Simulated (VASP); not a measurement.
# ZnSnN2 (Pmc2_1) in VASP: elastic constants with PBE

Aim: the elastic constants of ZnSnN2 with PBE.

Program: VASP 6.6.1. These are calculated values, not measurements. Logs are shortened: lines on timing, memory, paths and dates and some standing lists are left out, and cuts for length are marked.

## (1) Starting point

Symmetry: Pmc2_1, No. 26, orthorhombic system. Conventional cell: a = 3.409 Å, b = 5.892 Å, c = 5.541 Å, α = 90.00°, β = 90.00°, γ = 90.00°. Zn (site symmetry m) has 4 N at 2.06 to 2.08 Å as nearest neighbours. Sn (site symmetry m) is surrounded by 4 N at 2.09 to 2.10 Å. Around N (site symmetry m) lie 2 Zn at 2.06 to 2.08 Å and 2 Sn at 2.09 Å. N (site symmetry m) is surrounded by 2 Zn at 2.07 Å and 2 Sn at 2.10 Å.

The cell was built by a generator and needn't be a form met in nature.

## (2) Elastic constants, PBE

File POSCAR:

```
ZnSnN2
1.0
    3.4090800000      0.0000000000      0.0000000000
    0.0000000000      5.8915800000      0.0000000000
    0.0000000000      0.0000000000      5.5414200000
Zn Sn N
2 2 4
Direct
    0.0000000000      0.1679380000      0.4986160000
    0.0000000000      0.8320620000      0.9986160000
    0.5000000000      0.3286100000      0.9999220000
    0.5000000000      0.6713900000      0.4999220000
    0.0000000000      0.1611040000      0.8732090000
    0.5000000000      0.3337580000      0.3784300000
    0.5000000000      0.6662420000      0.8784300000
    0.0000000000      0.8388960000      0.3732090000
```

File INCAR.step1:

```
  ALGO = Normal
  EDIFF = 1E-8
  EDIFFG = -0.002
  ENCUT = 520
  GGA = PE
  IBRION = 2
  ISIF = 3
  ISMEAR = 0
  KPAR = 8
  LASPH = True
  LCHARG = False
  LREAL = False
  LWAVE = False
  NELM = 80
  NSW = 40
  PREC = Accurate
  SIGMA = 0.1
```

File INCAR.step2:

```
  ALGO = Normal
  EDIFF = 1E-8
  ENCUT = 520
  GGA = PE
  IBRION = 6
  ISIF = 3
  ISMEAR = 0
  KPAR = 8
  LASPH = True
  LCHARG = False
  LREAL = False
  LWAVE = False
  NELM = 80
  NFREE = 2
  NSW = 1
  POTIM = 0.015
  PREC = Accurate
  SIGMA = 0.1
```

File KPOINTS:

```
k-points
0
Gamma
  7 4 4
```

Potentials or basis: VASP PAW PBE potentials, release 64 (Zn, Sn_d, N).

Run with:

```
$ cat potpaw_PBE.64/Zn/POTCAR potpaw_PBE.64/Sn_d/POTCAR potpaw_PBE.64/N/POTCAR > POTCAR
$ cp INCAR.step1 INCAR
$ mpirun -np 8 vasp_std > vasp.out
$ cp CONTCAR POSCAR
$ cp INCAR.step2 INCAR
$ mpirun -np 8 vasp_std > vasp.out
```

OUTCAR:

```text
EDIFF = 1E-8
   ENCUT = 520
   GGA = PE
   IBRION = 6
   ISIF = 3
   ISMEAR = 0
   LASPH = True
   LREAL = False
   NELM = 80
   NFREE = 2
   NSW = 1
   POTIM = 0.015
   PREC = Accurate

 ion  position               nearest neighbor table
   1  0.000  0.168  0.499-   8 2.06   6 2.07   6 2.07   5 2.08   3 3.38   3 3.38   4 3.39   4 3.39
                             3 3.39   3 3.39
   2  0.000  0.832  0.999-   5 2.06   7 2.07   7 2.07   8 2.08   4 3.38   4 3.38   3 3.39   3 3.39
                             4 3.39   4 3.39
   3  0.500  0.329  1.000-   5 2.09   5 2.09   6 2.10   7 2.10   1 3.38   1 3.38   2 3.39   2 3.39
                             1 3.39   1 3.39   4 3.43   4 3.43
   4  0.500  0.671  0.500-   8 2.09   8 2.09   7 2.10   6 2.10   2 3.38   2 3.38   1 3.39   1 3.39
                             2 3.39   2 3.39   3 3.43   3 3.43
   5  0.000  0.161  0.873-   2 2.06   1 2.08   3 2.09   3 2.09
   6  0.500  0.334  0.378-   1 2.07   1 2.07   3 2.10   4 2.10
   7  0.500  0.666  0.878-   2 2.07   2 2.07   4 2.10   3 2.10
   8  0.000  0.839  0.373-   1 2.06   2 2.08   4 2.09   4 2.09

  LATTYP: Found a simple orthorhombic cell.
 ALAT       =     3.4092694374
 B/A-ratio  =     1.6254765009
 C/A-ratio  =     1.7282418389

  Lattice vectors:

 A1 = (  -3.4092694374,   0.0000000000,   0.0000000000)
 A2 = (   0.0000000000,   0.0000000000,   5.5416873556)
 A3 = (   0.0000000000,   5.8920420818,   0.0000000000)

Analysis of symmetry for initial positions (statically):
=====================================================================
 Subroutine PRICEL returns:
 Original cell was already a primitive cell.

 Routine SETGRP: Setting up the symmetry group for a
 simple orthorhombic supercell.

 Subroutine GETGRP returns: Found  4 space group operations
 (whereof  2 operations were pure point group operations)
 out of a pool of  8 trial point group operations.

The static configuration has the point symmetry C_1h.
 The point group associated with its full space group is C_2v.

Analysis of symmetry for dynamics (positions and initial velocities):
=====================================================================
 Subroutine PRICEL returns:
 Original cell was already a primitive cell.

 Routine SETGRP: Setting up the symmetry group for a
 simple orthorhombic supercell.

 Subroutine GETGRP returns: Found  4 space group operations
 (whereof  2 operations were pure point group operations)
 out of a pool of  8 trial point group operations.

The dynamic configuration has the point symmetry C_1h.
 The point group associated with its full space group is C_2v.

 Subroutine INISYM returns: Found  4 space group operations
 (whereof  2 operations are pure point group operations),
 and found     1 'primitive' translations

----------------------------------------------------------------------------------------

                                     Primitive cell

  volume of cell :     111.3190

  direct lattice vectors                    reciprocal lattice vectors
     3.409269437  0.000000000  0.000000000     0.293317973  0.000000000  0.000000000
     0.000000000  5.892042082  0.000000000     0.000000000  0.169720444  0.000000000
     0.000000000  0.000000000  5.541687356     0.000000000  0.000000000  0.180450454

  length of vectors
     3.409269437  5.892042082  5.541687356     0.293317973  0.169720444  0.180450454

  position of ions in fractional coordinates (direct lattice)
     0.000000000  0.167914997  0.498608823
     0.000000000  0.832085003  0.998608823
     0.500000000  0.328595555  0.999926940
     0.500000000  0.671404445  0.499926940
     0.000000000  0.161087652  0.873203208
     0.500000000  0.333764191  0.378438029
     0.500000000  0.666235809  0.878438029
     0.000000000  0.838912348  0.373203208

  ion indices of the primitive-cell ions
   primitive index   ion index
[... 106 lines left out ...]
   LHFCALC =     F    Hartree Fock is set to
   AEXX    =    0.0000 exact exchange contribution
   IVDW    =     0    specifies the selected vdW correction
   LEPSILON=     F    determine dielectric tensor
   LRPA    =     F    only Hartree local field effects (RPA)
 finite differences with symmetry
 non-spin polarized calculation
 Gauss-broadening in eV      SIGMA  =   0.10
  energy-cutoff  :      520.00
  volume of cell :      111.32
 maximum number of plane-waves:      3014
 NGX is ok and might be reduce to    28
   NGX = 13   NGY = 21   NGZ = 21

--------------------------------------- Ionic step        1  -------------------------------------------

 number of electron      72.0000002 magnetization

 Free energy of the ion-electron system (eV)
  ---------------------------------------------------
  ext. energy  EPLUGINS =         0.00000000
  ---------------------------------------------------
  free energy    TOTEN  =       -42.85876761 eV

  energy without entropy =      -42.85727680  energy(sigma->0) =      -42.85802220

------------------------ aborting loop because EDIFF is reached ----------------------------------------

  FORCE on cell =-STRESS in cart. coord.  units (eV):
  Direction    XX          YY          ZZ          XY          YZ          ZX
  --------------------------------------------------------------------------------------
  -------------------------------------------------------------------------------------
  Total       -0.0075213     -0.0028402     -0.0062899      0.0000000      0.0000000      0.0000000
  in kB       -0.1082523     -0.0408776     -0.0905284      0.0000000      0.0000000      0.0000000
  external PRESSURE =      -0.0798861 kB  Pullay stress =       0.0000000 kB
[... 107 lines left out ...]
  FREE ENERGIE OF THE ION-ELECTRON SYSTEM (eV)
  ---------------------------------------------------
  free  energy   TOTEN  =       -42.8349228814 eV

  energy  without entropy=      -42.8335940002  energy(sigma->0) =      -42.83425844

[... ionic steps 4 to 34 ...]

--------------------------------------- Ionic step       35  -------------------------------------------

 number of electron      72.0000003 magnetization

------------------------ aborting loop because EDIFF is reached ----------------------------------------
[... 79 lines left out ...]
--------------------------------------- Ionic step       37  -------------------------------------------

 number of electron      72.0000004 magnetization

 Free energy of the ion-electron system (eV)
  ---------------------------------------------------
  ext. energy  EPLUGINS =         0.00000000
  ---------------------------------------------------
  free energy    TOTEN  =       -42.85700411 eV

  energy without entropy =      -42.85552800  energy(sigma->0) =      -42.85626606

 E-fermi :   5.1271     XC(G=0): -10.9060

 val. band max:        5.0838033404   @ k =   0.0000   0.0000   0.0000
 cond. band min:       5.1286345306   @ k =   0.0000   0.0000   0.0000
 fundamental gap:      0.0448311902
 Fermi energy:         5.1271022070

 k-point     1 :       0.0000    0.0000    0.0000
  band No.  band energies     occupation
      1     -15.9783      2.00000
      2     -15.9402      2.00000
      3     -15.8887      2.00000
      4     -15.7539      2.00000
      5     -15.7496      2.00000
      6     -15.7383      2.00000
[... 1093 lines left out ...]
     42      10.9148      0.00000
     43      11.8433      0.00000

 [... further k-points ...]
[... 5 lines left out ...]
  --------------------------------------------------------------------------------------
  -------------------------------------------------------------------------------------
  Total       -0.0602697     -0.0888156      0.2295113      0.0000000     -0.0258423      0.0000000
  in kB       -0.8674426     -1.2782935      3.3032803      0.0000000     -0.3719391      0.0000000
  external PRESSURE =       0.3858480 kB  Pullay stress =       0.0000000 kB
[... 23 lines left out ...]
  FREE ENERGIE OF THE ION-ELECTRON SYSTEM (eV)
  ---------------------------------------------------
  free  energy   TOTEN  =       -42.8570041112 eV

  energy  without entropy=      -42.8555280028  energy(sigma->0) =      -42.85626606

 INTERNAL STRAIN TENSORS FROM STRAINED CELLS
 ============================================

 INTERNAL STRAIN TENSOR FOR ION    1 for displacements in x,y,z  (eV/Angst):
          X           Y           Z          XY          YZ          ZX
  --------------------------------------------------------------------------------
  x     0.00000     0.00000     0.00000     3.39428     0.00000    -2.22627
  y     3.82322    -4.35696     1.21378     0.00016    -2.16428     0.00000
  z    -2.27182    -2.34403     3.78447     0.00018     0.83099     0.00003

 INTERNAL STRAIN TENSORS FROM DISPLACED ATOMS
 ============================================

 INTERNAL STRAIN TENSOR FOR ION    1 for displacements in x,y,z  (eV/Angst):
          X           Y           Z          XY          YZ          ZX
  --------------------------------------------------------------------------------
  x     0.00000     0.00000     0.00000     3.39362     0.00000    -2.21624
  y     3.75722    -4.38828     1.16516     0.00000    -2.17097     0.00000
  z    -2.26313    -2.32794     3.74973     0.00000     0.82349     0.00000

 INTERNAL STRAIN TENSOR FOR ION    8 for displacements in x,y,z  (eV/Angst):
          X           Y           Z          XY          YZ          ZX
  --------------------------------------------------------------------------------
  x     0.00000     0.00000     0.00000   -12.42205     0.00000     7.53727
  y    -9.98704     2.81212     0.42543     0.00000     5.41639     0.00000
  z     5.89174     4.01791    -3.88271     0.00000    -1.87686     0.00000

 Eigenvectors and eigenvalues of the dynamical matrix
 ----------------------------------------------------

   1 f  =   18.212703 THz   114.433791 2PiTHz  607.510394 cm-1    75.321655 meV
             X         Y         Z           dx          dy          dz
      0.000000  0.989362  2.763134    -0.000000    0.015723    0.018017
      0.000000  4.902680  5.533978    -0.000000    0.015723   -0.018017
      1.704635  1.936099  5.541282     0.000000   -0.073534   -0.040436
      1.704635  3.955943  2.770439     0.000000   -0.073534    0.040436
      0.000000  0.949135  4.839019    -0.000000   -0.155497   -0.223626
      1.704635  1.966553  2.097185     0.000000    0.335569    0.552803
      1.704635  3.925489  4.868029     0.000000    0.335569   -0.552803
      0.000000  4.942907  2.068175    -0.000000   -0.155497    0.223626
[... 243 lines left out ...]
  24 f/i=    0.011706 THz     0.073553 2PiTHz    0.390479 cm-1     0.048413 meV
             X         Y         Z           dx          dy          dz
      0.000000  0.989362  2.763134     0.000000   -0.000965    0.391475
      0.000000  4.902680  5.533978     0.000000    0.000965    0.391475
      1.704635  1.936099  5.541282     0.000000    0.000478    0.529743
      1.704635  3.955943  2.770439     0.000000   -0.000478    0.529743
      0.000000  0.949135  4.839019     0.000000    0.000315    0.181698
      1.704635  1.966553  2.097185     0.000000   -0.000151    0.181947
      1.704635  3.925489  4.868029     0.000000    0.000151    0.181947
      0.000000  4.942907  2.068175     0.000000   -0.000315    0.181698

--------------------------------------------------------------------------------------------------------

 ELASTIC MODULI CONTR FROM IONIC RELAXATION (kBar)
 Direction    XX          YY          ZZ          XY          YZ          ZX
 --------------------------------------------------------------------------------
 XX        -492.4209    189.7369    255.3495     -0.0000      0.0000     -0.0000
 YY         189.7369   -628.6665    243.5619      0.0000      0.0000     -0.0000
 ZZ         255.3495    243.5619   -648.7360     -0.0000     -0.0000     -0.0000
 XY          -0.0000      0.0000     -0.0000   -395.1268      0.0000      0.0000
 YZ           0.0000     -0.0000     -0.0000      0.0000   -211.0220      0.0000
 ZX          -0.0000     -0.0000     -0.0000      0.0000      0.0000   -153.8994
 --------------------------------------------------------------------------------

 TOTAL ELASTIC MODULI (kBar)
 Direction    XX          YY          ZZ          XY          YZ          ZX
 --------------------------------------------------------------------------------
 XX        2462.6733    947.2048    729.5736     -0.0000      0.0000     -0.0000
 YY         947.2048   2192.8198    729.6383      0.0000      0.0000     -0.0000
 ZZ         729.5736    729.6383   2486.8838     -0.0000     -0.0000     -0.0000
 XY          -0.0000      0.0000     -0.0000    638.6748      0.0000      0.0000
 YZ           0.0000     -0.0000     -0.0000      0.0000    539.5120      0.0000
 ZX          -0.0000     -0.0000     -0.0000      0.0000      0.0000    545.8533
 --------------------------------------------------------------------------------
```

Run time: 9.8 min. Hardware: 8 MPI ranks of Intel Xeon 6975P-C (Granite Rapids), shared host; peak memory 0.57 GiB.

Results:

- Voigt bulk modulus: 133 GPa
- Highest phonon frequency at Γ, LO-TO splitting left out: 608 cm⁻¹

Phonon frequencies in cm⁻¹ (negative: imaginary):
```csv
q point,frequencies
"(0.000, 0.000, 0.000)",0 0 0 84 101 109 132 136 166 215 227 243 391 395 416 439 470 505 545 548 555 567 595 608
```

Elastic tensor in Voigt notation (GPa, in the Cartesian axes of the cell as first typed):
```
246  95  73   0   0   0
 95 219  73   0   0   0
 73  73 249   0   0   0
  0   0   0  54   0   0
  0   0   0   0  55   0
  0   0   0   0   0  64
```

Clamped-ion elastic tensor (GPa):
```
296  76  47   0   0   0
 76 282  49   0   0   0
 47  49 314   0   0   0
  0   0   0  75   0   0
  0   0   0   0  70   0
  0   0   0   0   0 103
```
